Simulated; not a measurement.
# HfSn3O8: competing structures

All numbers below come from DFT PBE, scalar-relativistic, plane waves, PAW. Settings: cutoff 420 eV, Γ-centred meshes spaced at most about 0.3 Å⁻¹ (2π included), Gaussian smearing. No spin polarisation.

The zero of energy is the elements' standard structures at the same level (O₂ as a molecule); no fitted shifts are applied. The references include grey tin.

All energies are static (0 K, no zero-point motion). The comparison covers the computed candidates alone. Spin–orbit coupling, which can matter for Hf, is left out. Kohn–Sham gaps at this level usually fall short of measured ones.

Invented guesses were relaxed alike, and ends that match in structure were merged. ΔE counts from the first row. Coordination counts O atoms around Hf and Sn (those within 1.25 times the shortest such distance or 1.15 times the sum of covalent radii, 1.27 where that leaves under three). The ends were matched against large subsets of the Crystallography Open Database and the Materials Project, so a missing match doesn't prove that a structure is unreported.

```csv
#,reached from,type and space group,atoms,Å³/atom,coordination,ΔE (meV/atom),gap on mesh (eV),in databases
1,"a relaxed cell, shaken at random and relaxed again",Cm (No. 8),12,14.3,"Hf 6, Sn 6",0,2.10,no match
2,Hf and Sn ordered on fluorite sites,Cmmm (No. 65),12,11.3,"Hf 8, Sn 8",177,0.75,no match
3,Hf and Sn ordered on fluorite sites,P4/mmm (No. 123),12,11.3,"Hf 8, Sn 8",177,0.30,no match
4,Hf and Sn ordered on fluorite sites,I4/mmm (No. 139),12,11.3,"Hf 8, Sn 8",185,0.75,no match
5,Hf and Sn ordered on fluorite sites,Pm-3m (No. 221),12,11.3,"Hf 8, Sn 8",186,0.64,no match
```

The lowest: Space group Cm (No. 8), monoclinic, a = 11.326 Å, b = 4.021 Å, c = 8.045 Å, β = 110.9°. Hf has 6 O at 2.07–2.15 Å and 4 Sn at 3.32–3.36 Å; around Sn on its first site lie 6 O at 2.07–2.13 Å, 3 Sn at 3.32 Å and 1 Hf at 3.36 Å; around Sn on its second site lie 6 O at 2.07–2.11 Å, 1 Sn at 3.28 Å and 3 Hf at 3.32 Å; Sn on its third site is surrounded by 6 O at 2.08–2.12 Å; around O on its first site lie 2 Hf at 2.08 Å and 1 Sn at 2.11 Å; 7 more sites not described. Its energy over the elements is −2.024 eV/atom. Whether it is stable depends on the other phases of the system, which aren't compared here. An observed structure of this formula, if there is one, may be missing.

```
Hf Sn O
1.0
     5.66322   -2.01068    0.00000
     5.66322    2.01068    0.00000
    -2.87429    0.00000    7.51450
Hf Sn O
1 3 8
Direct
  0.12013 0.12013 0.06151
  0.37628 0.37628 0.43828
  0.37028 0.37028 0.93759
  0.12660 0.12660 0.56251
  0.56959 0.56959 0.03615
  0.17487 0.17487 0.33616
  0.17124 0.17124 0.83793
  0.57691 0.57691 0.53760
  0.32578 0.32578 0.66325
  0.91839 0.91839 0.96193
  0.92608 0.92608 0.46354
  0.32309 0.32309 0.16356
```

The second: Space group Cmmm (No. 65), orthorhombic, a = 7.361 Å, b = 10.268 Å, c = 3.582 Å. Around Hf lie 8 O at 2.20–2.23 Å; Sn on a site of symmetry 2/m has 8 O at 2.21–2.25 Å; around Sn on a site of symmetry mmm lie 8 O at 2.21–2.25 Å; O on a site of symmetry m2m has 2 Hf at 2.20 Å, 2 Sn at 2.25 Å and 6 O at 2.56 Å; 2 more sites not described. Counting O atoms around Hf and Sn, the first has Hf 6, Sn 6 and the second has Hf 8, Sn 8. Shaken at random and relaxed again, row 2 falls into row 1, 177 meV/atom lower, so it is a saddle point or a shallow minimum. Cells without such a test can be saddle points.

```cif
data_structure
_symmetry_space_group_name_H-M 'Cmmm'
_symmetry_Int_Tables_number 65
_cell_length_a 7.3605
_cell_length_b 10.2684
_cell_length_c 3.5822
_cell_angle_alpha 90.000
_cell_angle_beta 90.000
_cell_angle_gamma 90.000
_cell_volume 270.75
loop_
_atom_site_label
_atom_site_type_symbol
_atom_site_symmetry_multiplicity
_atom_site_Wyckoff_symbol
_atom_site_fract_x
_atom_site_fract_y
_atom_site_fract_z
_atom_site_occupancy
Hf1 Hf 2 a 0.00000 0.00000 0.00000 1
Sn1 Sn 4 f 0.25000 0.25000 0.50000 1
Sn2 Sn 2 b 0.50000 0.00000 0.00000 1
O1 O 4 j 0.50000 0.62443 0.50000 1
O2 O 8 p 0.75104 0.87577 0.00000 1
O3 O 4 j 0.50000 0.12579 0.50000 1
```

Some candidate types were left out of the draw beforehand, so a known form may be missing.
